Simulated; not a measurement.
## RbCl (rocksalt) under strain

Rocksalt RbCl, relaxed with r2SCAN in a PAW code. It is cubic, Fm-3m (No. 225); conventional cell a = 6.612 Å, 36.13 Å³ an atom. Rb has 6 Cl at 3.31 Å; Cl has 6 Rb at 3.31 Å.

The axes x, y and z are those of this cell:
```xyz
2
Lattice="0.0000 3.3058 3.3058 3.3058 0.0000 3.3058 3.3058 3.3058 0.0000" Properties=species:S:1:pos:R:3 pbc="T T T"
Rb    0.0000    0.0000    0.0000
Cl    3.3058    3.3058    3.3058
```

Unstrained: PBE gives a direct gap of 4.957 eV at Γ. The r2SCAN gap is direct at Γ: 5.556 eV. The HSE06 gap is direct at Γ: 6.250 eV. Meshes: PBE 6×6×6, r2SCAN 6×6×6, HSE06 4×4×4. Strains are changes of length per length, and xy shears are angles. After each strain the atoms were relaxed again with r2SCAN in this cell and within any symmetry left, so distortions that break it or need a larger cell weren't tested; points keep the names that they have in the unstrained zone. (Simulation; spin polarisation is off.)

Changes of the least gap in eV (an overlap counts as a negative gap):
```csv
strain,volume change (%),space group,PBE,r2SCAN,HSE06,G0W0@PBE (mesh),"energy rise, r2SCAN (meV/atom)"
isotropic +2.0 % on every length,+6.1,Fm-3m,-0.183,-0.183,-0.196,-0.15,6.0
uniaxial -1.5 % along [111],-1.5,R-3m,+0.035,+0.035,+0.038,+0.02,0.7
"xy shear, engineering strain (angle) -4.0 %",0.0,Immm,-0.032,-0.032,-0.032,-0.03,0.9
uniaxial +5.0 % along z,+5.0,I4/mmm,-0.171,-0.174,-0.182,-0.14,8.7
isotropic -4.0 % on every length,-11.5,Fm-3m,+0.414,+0.422,+0.443,+0.33,32.9
```
Unstrained, G0W0@PBE with 301 empty bands, a screening cutoff of 150 eV and a 4×4×4 mesh gives 7.63 eV on its mesh; the band count follows the volume. No extrapolation in bands, cutoff or mesh was made for G0W0.

Isotropic +2.0 % on every length. HSE06: the gap goes from 6.250 to 6.054 eV (-0.196 eV). Stress change with r2SCAN, compression positive: xx -0.86, yy -0.86, zz -0.86 GPa. For HSE06, dE_g/d ln V = -3.3 eV over this step.

Uniaxial -1.5 % along [111], other directions held. HSE06: the gap goes from 6.250 to 6.288 eV (+0.038 eV); with r2SCAN the top three valence levels at Γ, degenerate before, become 1+2 from the top over 19 meV. Stress change with r2SCAN, compression positive: xx +0.26, yy +0.26, zz +0.26, xy +0.04, xz +0.04, yz +0.04 GPa.

Xy shear, engineering strain (angle) -4.0 %. HSE06: the gap goes from 6.250 to 6.218 eV (-0.032 eV); with r2SCAN the top three valence levels at Γ, degenerate before, become 1+1+1 from the top over 52 meV. Stress change with r2SCAN, compression positive: xx 0.00, yy 0.00, zz -0.01, xy +0.19 GPa.

Uniaxial +5.0 % along z, other directions held. HSE06: the gap goes from 6.250 to 6.068 eV (-0.182 eV); with r2SCAN the top three valence levels at Γ, degenerate before, become 2+1 from the top over 43 meV. Stress change with r2SCAN, compression positive: xx -0.23, yy -0.23, zz -1.41 GPa.

Isotropic -4.0 % on every length. HSE06: the gap goes from 6.250 to 6.693 eV (+0.443 eV). Stress change with r2SCAN, compression positive: xx +2.81, yy +2.81, zz +2.81 GPa. For HSE06, dE_g/d ln V = -3.6 eV over this step.

Spin-orbit coupling is left out.

The meshes of the hybrids are coarse, so their gaps aren't converged to the digits shown.

The splittings at Γ are without spin-orbit coupling, which regroups them where it is of like size.

Time and hardware: 24 timed runs behind this (inputs of 2 atoms) took 0.54 s to 1.7 min of wall time each (median 6 s), on 4 threads of Arm Neoverse V1. Among them: PBE single point (6 runs), 0.54 to 1.1 s each; r2SCAN single point (6 runs), 1.3 to 3 s each; HSE06 single point (6 runs), 8.9 to 16 s each. Launch command: `dft run input.yaml --threads 4 --pin off --max-ram 4608MiB --backend cpu --events-out ev --progress --plain --runs-dir out`. Each time covers all that its run computed. The hosts were shared, so the times are rough. The program was a development build.
